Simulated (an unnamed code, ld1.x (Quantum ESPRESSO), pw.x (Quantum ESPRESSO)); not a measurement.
oxygen (O): does the PAW potential hold in the solid?

```json
{"Element": "O (Z = 8)", "Generator": "ld1.x (Quantum ESPRESSO) 7.5", "Type": "PAW", "Functional": "LDA (PW92)", "Relativity": "scalar-relativistic", "Frozen core": "[He]", "Valence charge": "6", "Reference configuration": "2s2 2p4", "Partial waves": "2s (bound): rcut 0.75, rcutus 1.00 bohr; 2s channel at -1 Ry: rcut 0.75, rcutus 1.00 bohr; 2p (bound): rcut 1.80, rcutus 2.00 bohr; 2p channel at -0.1 Ry: rcut 1.80, rcutus 2.00 bohr; 3d channel at 0.35 Ry: rcut 1.30, rcutus 1.60 bohr; 3d channel at 2.15 Ry: rcut 1.30, rcutus 1.60 bohr", "Local potential": "all-electron potential smoothed inside 1.45 bohr (lloc = -1)", "Core correction": "Bessel-smoothed model core, default radius (core density twice the valence density)", "Augmentation charge": "BG, radius 0.55 bohr"}
```

Atomic tests: configuration tests: test run stopped at test 1 of 9 (negative rho); lowest eigenvalue of the overlap operator: -9.04 (s channel); it is negative, so in a basis up to 400 Ry S is not positive definite.

Crystal test: fcc O in pw.x 7.5, no spin, 18³ k-points, Fermi–Dirac smearing 0.01 Ry, cutoffs 40/320 Ry. The lattice is a test structure that the element need not adopt, and mesh and smearing are coarse. Spin polarisation is left out.

pw.x input:

```
&control
  calculation='scf', prefix='x', pseudo_dir='./', outdir='./tmp', tstress=.true., disk_io='none'
/
&system
  ibrav=0, nat=1, ntyp=1, ecutwfc=40, ecutrho=320, nbnd=10,
  occupations='smearing', smearing='fd', degauss=0.01
/
&electrons
  conv_thr=1e-09, mixing_beta=0.4, electron_maxstep=70
/
ATOMIC_SPECIES
O 1.0 O.UPF
CELL_PARAMETERS angstrom
  0.00000000 1.53354072 1.53354072
  1.53354072 0.00000000 1.53354072
  1.53354072 1.53354072 0.00000000
ATOMIC_POSITIONS crystal
O 0.0000 0.0000 0.0000
K_POINTS automatic
18 18 18 0 0 0
```

```bash
pw.x < O.scf.in > O.scf.out
```

Q: How does the run end?

A: Failed (cdiaghg: S matrix not positive definite). The atomic test gives a lowest overlap eigenvalue of -9.04 in the s channel. The ghost test of this file was not conclusive. Its overlap operator is not positive definite. Atomic configuration tests: test run stopped at test 1 of 9 (negative rho). The log shows:

```
Message from routine setup:
     using ibrav=0 with symmetry is DISCOURAGED, use correct ibrav instead
     lattice parameter (alat)  =       4.0984  a.u.
     unit-cell volume          =      48.6757 (a.u.)^3
     number of electrons       =         6.00
     number of Kohn-Sham states=           10
     kinetic-energy cutoff     =      40.0000  Ry
     charge density cutoff     =     320.0000  Ry
     scf convergence threshold =      1.0E-09
     Exchange-correlation= SLA  PW   NOGX NOGC
     number of k points=   195  Fermi-Dirac smearing, width (Ry)=  0.0100
     negative rho (up, down):  3.607E+00 0.000E+00
     iteration #  1     ecut=    40.00 Ry     beta= 0.40
     Error in routine cdiaghg (31):
     S matrix not positive definite
```
